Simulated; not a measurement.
The calculation used an electronic-structure code, DFT PBE, scalar-relativistic, plane waves, PAW. All cells share a 420 eV cutoff and Γ-centred k meshes spaced at most about 0.3 Å⁻¹ (about 0.25 or finer for metals, 2π included). No spin polarisation.

These are static total energies at zero pressure.

Two relaxed structures of Zr2Cl:

A.

```yaml
crystal:
  lattice:
    - [3.34057, 0.00000, 0.00000]
    - [-1.67028, 2.89302, 0.00000]
    - [0.00000, 0.00000, 15.21162]
  atoms:
    - { symbol: Zr, position: [0.00000, 0.00000, 0.75236] }
    - { symbol: Zr, position: [0.00000, 0.00000, 0.24764] }
    - { symbol: Zr, position: [0.33333, 0.66667, 0.08431] }
    - { symbol: Zr, position: [0.66667, 0.33333, 0.91569] }
    - { symbol: Cl, position: [0.33333, 0.66667, 0.63540] }
    - { symbol: Cl, position: [0.66667, 0.33333, 0.36460] }
```

B.

```yaml
crystal:
  lattice:
    - [1.67027, 0.96433, 15.18789]
    - [-1.67027, 0.96433, 15.18789]
    - [0.00000, -1.92866, 15.18789]
  atoms:
    - { symbol: Zr, position: [0.08268, 0.08268, 0.08268] }
    - { symbol: Zr, position: [0.36148, 0.36148, 0.36148] }
    - { symbol: Zr, position: [0.91732, 0.91732, 0.91732] }
    - { symbol: Zr, position: [0.63852, 0.63852, 0.63852] }
    - { symbol: Cl, position: [0.78839, 0.78839, 0.78839] }
    - { symbol: Cl, position: [0.21161, 0.21161, 0.21161] }
```

**Question.** Which form is favoured at zero pressure, and by what margin per atom?

**Answer.** They are level within the accuracy (under 1 meV/atom apart). A has space group P-3m1 (No. 164), 24.5 Å³/atom and no gap on its mesh; B has space group R-3m (No. 166), 24.5 Å³/atom and no gap. In A, around Zr on its first site lie 3 Cl at 2.62 Å, 3 Zr at 3.15 Å and 6 Zr at 3.34 Å; around Zr on its second site lie 12 Zr at 3.15–3.34 Å; Cl has 3 Zr at 2.62 Å. In B, Zr on its first site has 3 Cl at 2.62 Å, 3 Zr at 3.15 Å and 6 Zr at 3.34 Å; Zr on its second site is surrounded by 12 Zr at 3.15–3.34 Å; around Cl lie 3 Zr at 2.62 Å. Both come from invented guesses.

The k mesh leaves some 4 meV/atom of noise in the energy of each metallic cell. Cells relaxed within their symmetry can be saddle points.
